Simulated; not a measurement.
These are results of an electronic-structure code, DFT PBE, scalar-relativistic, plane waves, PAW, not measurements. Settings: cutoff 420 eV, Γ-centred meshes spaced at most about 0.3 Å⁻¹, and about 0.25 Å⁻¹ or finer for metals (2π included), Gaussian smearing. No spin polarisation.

Temperature and zero-point effects are left out.

Two forms of Ta2Sn3 were relaxed alike.

A.

Space group I4/mmm (No. 139). a = 3.659 Å, b = 3.659 Å, c = 15.624 Å, α = 90.00°, β = 90.00°, γ = 90.00°
| atom | site | symmetry | x | y | z |
| --- | --- | --- | --- | --- | --- |
| Ta | 4e | 4mm | 0.0000 | 0.0000 | 0.4061 |
| Sn | 4e | 4mm | 0.5000 | 0.5000 | 0.3072 |
| Sn | 2a | 4/mmm | 0.0000 | 0.0000 | 0.0000 |

B.

Space group P4/mbm (No. 127). a = 7.435 Å, b = 7.435 Å, c = 3.956 Å, α = 90.00°, β = 90.00°, γ = 90.00°
```
atom  site  symmetry       x       y       z
  Ta    4g      m.2m  0.3603  0.8603  0.0000
  Sn    4h      m.2m  0.8449  0.3449  0.5000
  Sn    2a     4/m..  0.0000  0.0000  0.0000
```

Question: Which form is favoured at zero pressure, and by what margin per atom?

Answer: They are level within the accuracy (4 meV/atom apart, with B the lower in these runs). A has space group I4/mmm (No. 139), 20.9 Å³/atom and no gap on its mesh; B has space group P4/mbm (No. 127), 21.9 Å³/atom and no gap. Counting all near atoms (those within 1.25 times the shortest distance at each site; a plus sign parts nearer from farther groups; a slash parts the counts of unlike sites), A has Ta 9+5, Sn 10+4/14 and B has Ta 9, Sn 6+5/4+8. Even the lower one lies +0.20 eV/atom against the reference forms of the elements (uncorrected), so neither is stable at this level. In A, Ta is surrounded by 1 Ta at 2.93 Å, 8 Sn at 2.97–3.01 Å, 1 Sn at 3.33 Å and 4 Ta at 3.66 Å; Sn on a site of symmetry 4mm has 5 Sn at 3.01–3.15 Å, 4 Ta at 3.01 Å, 1 Ta at 3.33 Å and 4 Sn at 3.66 Å; Sn on a site of symmetry 4/mmm is surrounded by 8 Ta at 2.97 Å, 2 Sn at 3.01 Å and 4 Sn at 3.66 Å. In B, Ta has 8 Sn at 2.87–2.95 Å and 1 Ta at 2.94 Å; around Sn on a site of symmetry m2m lie 6 Ta at 2.93–2.95 Å and 5 Sn at 3.26–3.44 Å; Sn on a site of symmetry 4/m has 4 Ta at 2.87 Å and 8 Sn at 3.44 Å. Both come from invented guesses. The lowest form computed isn't among them: it has space group P-3m1 (No. 164), 23.8 Å³/atom and lies 66 meV/atom below the best shown.

For metals, differences of a few meV/atom aren't resolved. These runs have no spin–orbit coupling, which can matter for Ta. Cells relaxed within their symmetry can be saddle points. Some structure types and database cells were kept out of the candidates from the start, so a known form may be missing.
